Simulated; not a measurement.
**Ge started on an O site in monoclinic HfO2, 96 atoms, charge +1**

These are results of DFT, PBEsol, PAW, plane waves, not measurements.

Command:

```sh
dft run in.yaml --threads 8 --pin off --max-ram 118750MiB --runs-dir r --events-out ev --progress --plain --backend cuda --devices 0, --max-vram 170GiB
```

The input less its lattice and atoms (starting moments on atoms near the defect: 1 μB in all):

```yaml
crystal:
  symmetry: { detect: false }
kpoints:
  mp_grid: { grid: [1, 1, 1], shift: [0.25, 0.25, 0.25] }
hamiltonian:
  xc: pbesol
total_charge: 1
magnetization:
  spin_polarized: true
scf:
  occupations: { method: fermi_dirac, width: 0.01 }
relax:
  f_tol: 0.03
  max_steps: 80
  escape_saddle: false
  adjacent_minimum: "off"
output:
  forces: true
  eigenvalues: true
  populations: true
  charged_corrections: { epsilon: 18 }
```

Start:

```
Hf O Ge
1.0
    10.19203    0.00000   -0.02812
     0.00000   10.35305    0.00000
    -1.73065    0.00000   10.39827
Hf O Ge
32 63 1
Direct
  0.13701 0.01926 0.10825
  0.13969 0.02739 0.60499
  0.14100 0.51659 0.10765
  0.13580 0.52071 0.60800
  0.63788 0.01955 0.10241
  0.63840 0.02111 0.60203
  0.63962 0.52092 0.10284
  0.64294 0.52219 0.60174
  0.35935 0.27343 0.14717
  0.36506 0.27325 0.64912
  0.36382 0.77251 0.14925
  0.35960 0.77367 0.64491
  0.86339 0.27370 0.14549
  0.85955 0.26904 0.64508
  0.86530 0.76821 0.14517
  0.86316 0.77065 0.64910
  0.36078 0.47989 0.39687
  0.36155 0.47904 0.89798
  0.36319 0.98181 0.39681
  0.36091 0.97847 0.89557
  0.85913 0.47819 0.39815
  0.86357 0.47544 0.89590
  0.86582 0.97710 0.39577
  0.86012 0.97967 0.89729
  0.13781 0.22974 0.35227
  0.14081 0.22847 0.85626
  0.13896 0.73003 0.35652
  0.13799 0.72612 0.85555
  0.64091 0.22671 0.35302
  0.63933 0.22350 0.85494
  0.63570 0.72515 0.35432
  0.63670 0.72672 0.85452
  0.03441 0.16734 0.16849
  0.03412 0.16886 0.66819
  0.03486 0.66974 0.17176
  0.03418 0.66922 0.67125
  0.53830 0.17312 0.16847
  0.53415 0.16846 0.67108
  0.53821 0.66795 0.17186
  0.53086 0.66952 0.66802
  0.46142 0.42075 0.07810
  0.46526 0.91849 0.07932
  0.46730 0.91972 0.57677
  0.96332 0.42147 0.07915
  0.96296 0.41930 0.58130
  0.96330 0.91965 0.08157
  0.96422 0.92062 0.58045
  0.46585 0.33360 0.33025
  0.46508 0.32932 0.82651
  0.46563 0.83177 0.33112
  0.46628 0.83136 0.83028
  0.96648 0.33084 0.33399
  0.96715 0.33145 0.83003
  0.96722 0.83367 0.32909
  0.96389 0.83020 0.82781
  0.03511 0.08231 0.42385
  0.03882 0.08326 0.91878
  0.03242 0.58356 0.42073
  0.03696 0.58280 0.92060
  0.53384 0.08141 0.42084
  0.53171 0.07972 0.91936
  0.53581 0.58173 0.41948
  0.53302 0.58518 0.91718
  0.22449 0.37906 0.23989
  0.22126 0.37799 0.74346
  0.22379 0.87894 0.23628
  0.22555 0.87777 0.74214
  0.72512 0.37513 0.24449
  0.72329 0.38026 0.74048
  0.72303 0.87356 0.24169
  0.72304 0.88057 0.73953
  0.27897 0.13000 0.01303
  0.27437 0.12806 0.50762
  0.27811 0.62395 0.00804
  0.27262 0.63071 0.50980
  0.77583 0.12891 0.01148
  0.77491 0.13307 0.51490
  0.78125 0.63283 0.01450
  0.77728 0.62797 0.50950
  0.27593 0.12242 0.26085
  0.27576 0.12073 0.75715
  0.27619 0.61969 0.25780
  0.27749 0.62140 0.75909
  0.77684 0.11936 0.25875
  0.77520 0.12232 0.76339
  0.77633 0.62636 0.26287
  0.77525 0.62286 0.76278
  0.22577 0.37108 0.49102
  0.22533 0.37261 0.99030
  0.22189 0.86729 0.49268
  0.22633 0.86916 0.99022
  0.72529 0.36832 0.48927
  0.72754 0.37073 0.99167
  0.72543 0.86918 0.49112
  0.72440 0.87318 0.98967
  0.46433 0.41696 0.58046
```

Steps:

| step | energy less the first (eV) | largest force component (eV/Å) |
| --- | --- | --- |
| start | 0.000 | 12.715 |
| 1 | -5.255 | 4.720 |
| 2 | -7.772 | 1.267 |
| 3 | -8.414 | 1.753 |
| 4 | -8.946 | 1.264 |
| 5 | -9.414 | 0.930 |
| 6 | -9.848 | 0.927 |
| 7 | -10.189 | 0.467 |
| 8 | -10.407 | 0.284 |
| 9 | -10.432 | 0.216 |
| 10 | -10.448 | 0.072 |
| 11 | -10.451 | 0.073 |
| 12 | -10.453 | 0.066 |
| 13 | -10.454 | 0.041 |
| 14 | -10.455 | 0.013 |

End:

```xyz
96
Lattice="10.1920 0.0000 -0.0281 0.0000 10.3531 0.0000 -1.7307 0.0000 10.3983" Properties=species:S:1:pos:R:3 pbc="T T T"
Hf    1.2267    0.2029    1.0790
Hf    0.3368    0.2073    6.2608
Hf    1.2303    5.3790    1.0813
Hf    0.3928    5.3914    6.3208
Hf    6.3317    0.2112    1.0507
Hf    5.4541    0.2337    6.2453
Hf    6.3302    5.3843    1.0486
Hf    5.8230    5.3715    6.1755
Hf    3.4363    2.8073    1.5017
Hf    2.4318    2.6837    6.7873
Hf    3.4360    7.9697    1.5064
Hf    2.4980    8.0659    6.7136
Hf    8.5395    2.7903    1.4688
Hf    7.7086    2.7686    6.6881
Hf    8.5333    7.9681    1.4800
Hf    7.6835    8.0281    6.6798
Hf    3.0370    4.9896    4.0527
Hf    2.1120    4.9588    9.2934
Hf    3.0100   10.1207    4.0958
Hf    2.1388   10.1142    9.3282
Hf    8.1884    4.9482    4.0270
Hf    7.2308    4.9398    9.2850
Hf    8.0887   10.1302    4.0665
Hf    7.2075   10.1372    9.2875
Hf    0.8337    2.3524    3.6733
Hf   -0.0898    2.3632    8.9314
Hf    0.7987    7.5491    3.6693
Hf   -0.1137    7.5499    8.9116
Hf    5.9088    2.3539    3.6375
Hf    5.0108    2.3645    8.8490
Hf    5.9148    7.5467    3.6397
Hf    5.0459    7.5557    8.8630
O     0.0940    1.7508    1.7576
O    -0.7771    1.7390    6.9784
O     0.0835    6.9265    1.7649
O    -0.7999    6.9385    6.9501
O     5.1755    1.7514    1.7386
O     4.2942    1.8545    6.8797
O     5.1751    6.9208    1.7536
O     4.2597    6.9049    6.8779
O     4.5841    4.3499    0.8327
O     4.5964    9.5060    0.8235
O     3.6990    9.5512    6.0351
O     9.6688    4.3440    0.8040
O     8.8194    4.3580    6.0042
O     9.6757    9.5118    0.8073
O     8.8049    9.5422    5.9838
O     4.1709    3.4217    3.4633
O     3.1842    3.2369    8.7464
O     4.1549    8.5706    3.4347
O     3.2918    8.5863    8.6046
O     9.2981    3.4064    3.3876
O     8.3587    3.3692    8.6404
O     9.2490    8.5792    3.4085
O     8.3604    8.6163    8.5890
O    -0.3658    0.8362    4.3466
O    -1.2359    0.8011    9.5695
O    -0.2665    5.9599    4.3585
O    -1.2379    5.9948    9.5660
O     4.7422    0.8205    4.3262
O     3.9077    0.7690    9.5152
O     4.8244    5.9525    4.3607
O     3.8604    6.0332    9.5519
O     1.8743    3.9231    2.5045
O     0.8458    3.8774    7.7429
O     1.8685    9.0912    2.4957
O     0.9699    9.1357    7.7044
O     6.9907    3.9051    2.4504
O     6.1572    3.9025    7.6374
O     6.9635    9.0882    2.4623
O     6.0561    9.0858    7.6558
O     2.8062    1.3215    0.1020
O     1.9144    1.3002    5.2994
O     2.7827    6.4988    0.1161
O     1.9927    6.5257    5.3175
O     7.8936    1.3366    0.0624
O     7.0303    1.3441    5.2595
O     7.9010    6.5090    0.0449
O     7.1742    6.5980    5.1906
O     2.3828    1.2429    2.7002
O     1.4857    1.2311    7.8967
O     2.3801    6.4242    2.7030
O     1.4018    6.5200    7.9458
O     7.4733    1.2387    2.6584
O     6.5751    1.2294    7.8494
O     7.4869    6.4065    2.6408
O     6.6198    6.4385    7.8381
O     1.5589    3.8094    5.1245
O     0.5398    3.8215   10.3279
O     1.4091    9.0118    5.0929
O     0.5687    9.0046   10.3033
O     6.5987    3.8384    5.0281
O     5.6479    3.8351   10.2382
O     6.5035    9.0427    5.0679
O     5.6573    8.9983   10.2698
Ge    3.4477    5.1433    6.9603
```

The run converged.

Time: 24 s of wall time on one NVIDIA GB200 with 8 processor threads, on a host shared with other runs; peak host memory 2.3 GiB.

Question: How much energy did the relaxation gain, and which atom moved most?

Answer: 10.45 eV in 14 steps, from a start with small random displacements; atom 96 (Ge) moved 1.28 Å, the median atom 0.05 Å (drift of the whole cell removed).

The moment started at 1 μB and ended at 1.0 μB; no other spin state is shown. The one k point has no symmetry partners, which can distort the end along one axis.
